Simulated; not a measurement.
# SrSi (CrB type): zero-pressure volume and bulk modulus with r²SCAN + rVV10

One table from this session's results is given with a row withheld; the runs are named, their logs left out.

Program: an electronic-structure code. Level of theory: DFT r²SCAN + rVV10, scalar-relativistic, plane waves, PAW. These are calculated values, not measurements.

1 further run of the same task is left out (set aside as unsound or not needed). Runs told in other sessions of the task aren't counted.

**The structure to begin with**

Symmetry: Cmcm, No. 63, orthorhombic system. The conventional cell has a = 4.779 Å, b = 11.389 Å, c = 4.062 Å, α = 90.00°, β = 90.00°, γ = 90.00°. Sr (site symmetry m2m) is surrounded by 7 Si at 3.25 to 3.38 Å. Si (site symmetry m2m) is surrounded by 2 Si at 2.49 Å and 7 Sr at 3.25 to 3.38 Å.

Structure file:

```
CELL_PARAMETERS angstrom
2.38953 -5.69432 0.00000
2.38953 5.69432 0.00000
0.00000 0.00000 4.06205
ATOMIC_POSITIONS crystal
Sr 0.86048 0.13952 0.25000
Sr 0.13952 0.86048 0.75000
Si 0.56331 0.43669 0.25000
Si 0.43669 0.56331 0.75000
```

At PBE, an earlier run found 0.21 GPa for this cell of 27.636 Å³/atom (6×6×6 mesh), a metal on this mesh.

Set-up of the first run:

input.yaml

```yaml
crystal:
  lattice:
    - [2.3895285486, -5.6943199009, 0.0]
    - [2.3895285486, 5.6943199009, 0.0]
    - [0.0, 0.0, 4.0620457309]
  atoms:
    - { symbol: Sr, position: [0.8604816914, 0.1395183086, 0.25] }
    - { symbol: Sr, position: [0.1395183086, 0.8604816914, 0.75] }
    - { symbol: Si, position: [0.5633110299, 0.4366889701, 0.25] }
    - { symbol: Si, position: [0.4366889701, 0.5633110299, 0.75] }
basis:
  ecutwfc: 500
  ecutrho_ratio: 4
kpoints:
  mp_grid: { grid: [6, 6, 6] }
hamiltonian:
  xc: r2scan
  dispersion: rvv10
scf:
  occupations: { method: gaussian, width: 0.05 }
output:
  forces: true
  stress: true
  eigenvalues: true
relax:
  f_tol: 0.02
  max_steps: 40
  cell: { stress_tol: 0.2, fix: [volume] }
```

Launch:

```bash
> dft run input.yaml --threads 4 --pin off --max-ram 8192MiB --backend cpu --events-out ev --progress --plain --runs-dir out
```

Among the steps run: At the given cell; Stepping to 27.525 Å³/atom; Stepping to 27.384 Å³/atom; Volume × 0.98 of the new zero; Volume × 1.02 of the new zero; Volume × 0.96 of the new zero; Volume × 1.04 of the new zero.

One table of the session follows, with a row left open; its other results are not shown here.

It belongs to the step «Energy and pressure against volume». 

| volume (Å³/atom) | energy (meV/atom) | pressure (GPa) |
| --- | --- | --- |
| 26.289 | 7.11 | 2.15 |
| 26.836 | ? | ? |
| 27.384 | 0.00 | 0.01 |
| 27.932 | 1.53 | -0.89 |
| 28.479 | 5.99 | -1.70 |

Q: Estimate the row for volume (Å³/atom) = 26.836 from the others.

Worked estimate for «energy (meV/atom)». A straight line through the neighbours (26.289, 7.11) and (27.384, 0.00) gives 7.11 + (0.00 − 7.11) × (26.836 − 26.289) / (27.384 − 26.289) = 3.56; a parabola fitted to 3 rows on both sides gives 1.86.

The run gave: energy (meV/atom): 1.73; pressure (GPa): 1.02. In «energy (meV/atom)» the line misses by +1.83 and the parabola by +0.13.

Timing: 8 of the runs behind this (inputs of 4 atoms) took 8.1 to 23 s of wall time each (median 21 s), on 4 threads of Arm Neoverse V2. For example: PBE fixed-volume relaxation, 8.1 s. The hosts were shared with other jobs. The program was a development build.
